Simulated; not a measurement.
Structure relaxation of Co2As3

Method: DFT PBE, scalar-relativistic, plane waves, PAW. Cutoff 420 eV, Γ-centred k mesh, Gaussian smearing, no spin polarisation in the final step.

The start puts Co2As3 on the sites of a reported Mg3P2 cell (Pn-3m, No. 224), with Co in place of P, As in place of Mg, at a guessed volume.

```xyz
10
Lattice="5.7409 0.0000 0.0000 0.0000 5.7409 0.0000 0.0000 0.0000 5.7409" Properties=species:S:1:pos:R:3 pbc="T T T"
Co    1.4352    1.4352    1.4352
Co    1.4352    4.3057    4.3057
Co    4.3057    4.3057    1.4352
Co    4.3057    1.4352    4.3057
As    0.0000    2.8704    2.8704
As    0.0000    2.8704    0.0000
As    2.8704    0.0000    2.8704
As    0.0000    0.0000    2.8704
As    2.8704    0.0000    0.0000
As    2.8704    2.8704    0.0000
```

Steps on the 4×4×4 mesh (10 atoms). 4 of 4 steps are shown, and the free energy counts from the last. Trial steps that were taken back and renewals of the plane-wave basis can be among the rows.

| step | ΔF (meV/atom) | V (Å³/atom) | P (GPa) |
| --- | --- | --- | --- |
| 1 | 59.6 | 18.92 | -9.17 |
| 2 | 1.1 | 17.31 | -1.76 |
| 3 | -0.6 | 16.97 | 0.38 |
| 4 | 0.0 | 16.97 | 0.38 |

A final relaxation ran on a 8×8×8 mesh. The relaxed crystal, Pn-3m (No. 224):

```
Co As
1.0
     5.54192    0.00000    0.00000
     0.00000    5.54192    0.00000
     0.00000    0.00000    5.54192
Co As
4 6
Cartesian
  1.3855 1.3855 1.3855
  1.3855 4.1564 4.1564
  4.1564 4.1564 1.3855
  4.1564 1.3855 4.1564
  0.0000 2.7710 2.7710
  0.0000 2.7710 0.0000
  2.7710 0.0000 2.7710
  0.0000 0.0000 2.7710
  2.7710 0.0000 0.0000
  2.7710 2.7710 0.0000
```

```json
{
 "Volume per atom": "17.02 Å³",
 "Density": "6.69 g/cm³",
 "Energy over the elements": "0.02 eV/atom",
 "Gap on the 8×8×8 mesh": "0 eV (a metal)"
}
```

Formation energies are uncorrected and refer to the elements' standard structures at the same level.

The final run used a 8×8×8 mesh on its 10-atom cell and 0.10 eV smearing. The k mesh leaves about 4 meV/atom of noise in metals.

Symmetry constrained the relaxation, so the result can be a saddle point.

Run times: 5 timed runs behind this (inputs of 2 to 10 atoms) took 16 s to 5.2 min of wall time each (median 1.9 min), on one thread (processor not recorded). Among them: PBE single point, 3.2 min; PBE cell relaxation (2 runs), 1.9 to 5.2 min each. Launch command of the longest: `dft run input.yaml --threads 1 --pin off --max-ram 2560MiB --backend cpu --events-out ev --progress --plain --runs-dir out`. This isn't a like-for-like benchmark. The program was a development build.
